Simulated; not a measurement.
## MgSe (zincblende) under strain

MgSe built on the zincblende prototype, relaxed with r2SCAN. The symmetry is F-43m (No. 216, cubic); a = 5.947 Å in the conventional setting, 26.29 Å³ an atom. Around Mg lie 4 Se at 2.58 Å; around Se lie 4 Mg at 2.58 Å.

The axes x, y and z are those of this cell:
```xyz
2
Lattice="0.0000 2.9735 2.9735 2.9735 0.0000 2.9735 2.9735 2.9735 0.0000" Properties=species:S:1:pos:R:3 pbc="T T T"
Mg    0.0000    0.0000    0.0000
Se    1.4868    1.4868    1.4868
```

Unstrained: The PBE gap is direct at Γ: 2.647 eV. With r2SCAN the gap is 3.334 eV and direct, at Γ. With HSE06 the gap is 3.620 eV and direct, at Γ. Meshes: PBE 8×8×8, r2SCAN 8×8×8, HSE06 6×6×6. Strains are changes of length per length. After each strain the atoms were relaxed again with r2SCAN within the symmetry that the strain leaves, so tilts or polar shifts that break it weren't tested; points keep the names that they have in the unstrained zone. Note: simulated data, non-magnetic, for a generated structure that need not be the stable one.

Changes of the least gap in eV (an overlap counts as a negative gap):

| strain | volume change (%) | space group | PBE | r2SCAN | HSE06 | energy rise, r2SCAN (meV/atom) |
| --- | --- | --- | --- | --- | --- | --- |
| biaxial +1.12 % in x and y, z held | +2.3 | I-4m2 | -0.116 | -0.124 | -0.125 | 2.1 |
| epitaxial -1.34 % in the xy plane, free normal strain +1.78 % | -0.9 | I-4m2 | +0.004 | +0.007 | +0.007 | 1.4 |
| epitaxial +3.29 % in the plane normal to [111], free normal strain -2.41 % | +4.1 | R3m | -0.400 | -0.426 | -0.427 | 15.7 |

Biaxial +1.12 % in x and y, z held. HSE06: the gap goes from 3.620 to 3.495 eV (-0.125 eV); with r2SCAN the top three valence levels at Γ, degenerate before, become 1+2 from the top over 30 meV. Stress change with r2SCAN, compression positive: xx -1.13, yy -1.13, zz -0.91 GPa.

Epitaxial -1.34 % in the xy plane, free normal strain +1.78 %. HSE06: the gap goes from 3.620 to 3.627 eV (+0.007 eV); with r2SCAN the top three valence levels at Γ, degenerate before, become 2+1 from the top over 94 meV. Stress change with r2SCAN, compression positive: xx +0.67, yy +0.67, zz 0.00 GPa.

Epitaxial +3.29 % in the plane normal to [111], free normal strain -2.41 %. HSE06: the gap goes from 3.620 to 3.193 eV (-0.427 eV); with r2SCAN the top three valence levels at Γ, degenerate before, become 1+2 from the top over 290 meV. Stress change with r2SCAN, compression positive: xx -1.89, yy -1.89, zz -1.89, xy +0.94, xz +0.94, yz +0.94 GPa.

Spin-orbit coupling is left out.

The meshes of the hybrids are coarse, so their gaps aren't converged to the digits shown.

The splittings at Γ are without spin-orbit coupling, which regroups them where it is of like size or larger.

Wall times with 2 atoms in the input: PBE single point (4 runs), 1.2 to 1.9 s each; r2SCAN single point (4 runs), 2.6 to 4.6 s each; HSE06 single point (4 runs), 34 to 38 s each. They ran on 4 threads of Arm Neoverse V1 (where recorded). Launch command of the longest: `dft run input.yaml --threads 4 --pin off --max-ram 4608MiB --backend cpu --events-out ev --progress --plain --runs-dir out`. This isn't a like-for-like benchmark. Some hosts were shared with other jobs. The program was a development build.
